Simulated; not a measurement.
# Structure search for LaLu2N3

The calculation used DFT PBE, scalar-relativistic, plane waves, PAW. All cells share a 420 eV cutoff and Γ-centred k meshes spaced at most about 0.3 Å⁻¹ (about 0.25 or finer for metals, 2π included). No spin polarisation.

The zero of energy is the elements' standard structures at the same level (N₂ as a molecule); no fitted shifts are applied.

These are static total energies at zero pressure. Larger cells and other orderings weren't all tried, so the list isn't exhaustive. For metals, differences of a few meV/atom aren't resolved. Kohn–Sham gaps at this level usually fall short of measured ones.

Invented guesses were relaxed alike, and ends that match in structure were merged. ΔE counts from the first row. Coordination counts N atoms around La and Lu (those within 1.25 times the shortest such distance or 1.15 times the sum of covalent radii, 1.27 where that leaves under three; a plus sign parts nearer from farther groups; the shortest distance is added where it exceeds 1.18 times the sum of covalent radii). The ends were matched against large subsets of the Crystallography Open Database and the Materials Project, so a missing match doesn't prove that a structure is unreported.

| # | reached from | type and space group | atoms | Å³/atom | coordination | ΔE (meV/atom) | gap on mesh (eV) | in databases |
| --- | --- | --- | --- | --- | --- | --- | --- | --- |
| 1 | a cell proposed by chemical analogy | P-3m1 (No. 164) | 6 | 15.1 | La 6, Lu 6 | 0 | 0.00 | no match |
| 2 | a cell proposed by chemical analogy | C2/m (No. 12) | 12 | 15.2 | La 6, Lu 6 | 13 | 0.11 | no match |
| 3 | a cell proposed by chemical analogy | C2/c (No. 15) | 12 | 15.3 | La 6, Lu 6 | 24 | 0.13 | no match |
| 4 | a cell proposed by chemical analogy | Immm (No. 71) | 6 | 15.3 | La 6, Lu 6 | 25 | 0.00 | no match |
| 5 | a cell proposed by chemical analogy | I4/mmm (No. 139) | 6 | 15.4 | La 6, Lu 1+5 | 50 | 0.00 | no match |
| 6 | Zr2CuSb3 type (P-4m2) | P-4m2 (No. 115) | 6 | 18.3 | La 4, Lu 5 | 409 | 0.00 | no match |
| 7 | random cell | P6/mmm (No. 191) | 6 | 15.7 | La 12 from 3.3 Å, Lu 6 | 763 | 0.00 | no match |
| 8 | La2CuSi3 type (P-6m2) | P-6m2 (No. 187) | 6 | 20.3 | La 3, Lu 6 | 1647 | 0.00 | no match |
| 9 | random cell | P6/mmm (No. 191) | 6 | 21.6 | La 12+12 from 5.4 Å, Lu 6 | 2194 | 0.00 | no match |
| 10 | random cell | I4/mmm (No. 139) | 6 | 21.5 | La 8+6 from 3.5 Å, Lu 2+2 | 2597 | 0.00 | no match |

The lowest: Space group P-3m1 (No. 164), trigonal, a = 3.483 Å, c = 8.627 Å. La is surrounded by 6 N at 2.58 Å, 6 La at 3.48 Å and 6 Lu at 3.58 Å; Lu has 6 N at 2.42 Å, 9 Lu at 3.37–3.48 Å and 3 La at 3.58 Å; N on a site of symmetry -3m has 6 Lu at 2.42 Å; around N on a site of symmetry 3m lie 3 Lu at 2.42 Å and 3 La at 2.58 Å. Its energy over the elements is −1.53 eV/atom. Whether it is stable depends on the other phases of the system, which aren't compared here. An observed structure of this formula, if there is one, may be missing.

```yaml
crystal:
  lattice:
    - [3.48278, 0.00000, 0.00000]
    - [-1.74139, 3.01618, 0.00000]
    - [0.00000, 0.00000, 8.62653]
  atoms:
    - { symbol: La, position: [0.00000, 0.00000, 0.00000] }
    - { symbol: Lu, position: [0.66667, 0.33333, 0.65692] }
    - { symbol: Lu, position: [0.33333, 0.66667, 0.34308] }
    - { symbol: N, position: [0.00000, 0.00000, 0.50000] }
    - { symbol: N, position: [0.66667, 0.33333, 0.18693] }
    - { symbol: N, position: [0.33333, 0.66667, 0.81307] }
```

The second: Space group C2/m (No. 12), monoclinic, a = 6.063 Å, b = 10.516 Å, c = 6.071 Å, β = 109.4°. La is surrounded by 6 N at 2.56 Å, 3 La at 3.49–3.52 Å and 9 Lu at 3.50–3.53 Å; Lu on a site of symmetry 2/m has 6 N at 2.40–2.51 Å, 8 Lu at 3.48–3.55 Å and 4 La at 3.51 Å; around Lu on a site of symmetry 2 lie 4 N at 2.37–2.39 Å, 2 N at 2.54 Å, 8 Lu at 3.41–3.55 Å and 4 La at 3.51–3.53 Å; N on a site of symmetry 1 has 4 Lu at 2.39–2.54 Å and 2 La at 2.56 Å; 2 more sites not described. Counting N atoms around La and Lu, the first and the second both have La 6, Lu 6. Cells relaxed within their symmetry can be saddle points. Some structure types and database cells were kept out of the candidates from the start, so a known form may be missing.
